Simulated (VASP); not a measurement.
The system is Mg.

```
Mg
1.0
    -1.79186    1.79186    1.79186
     1.79186   -1.79186    1.79186
     1.79186    1.79186   -1.79186
Mg
1
Direct
  0.00000 0.00000 0.00000
```

This isn't the form of Mg at room conditions, which is hcp.

Base run:

```yaml
Program: VASP 6.6.1
Functional: r2SCAN
Potentials_or_basis: VASP PAW PBE potentials, release 64 (Mg)
Cutoff: 520 eV
k_mesh: 13 × 13 × 13
Occupations: fermi-dirac, width 0.05 eV
Spin: no spin polarisation
```

Its results: band gap on the k mesh none (metal or under the smearing width); pressure -1.0 GPa.

Problem. The run is repeated on the same cell with these changes: functional from r2SCAN to PBE. What comes out?

Solution. Band gap on the k mesh none (metal or under the smearing width); pressure -0.1 GPa.

Caveats: the PAW data sets were made with another functional, which shifts forces and pressure a little (some runs).

Wall times: PBE single point, 6.1 s; r2SCAN single point, 26 s. They ran on one MPI rank of AMD EPYC 9R45 (Zen 5). Launch command: `mpirun -np 1 vasp_std > vasp.out`. Each time covers all that its run computed. The hosts were shared, so the times are rough.
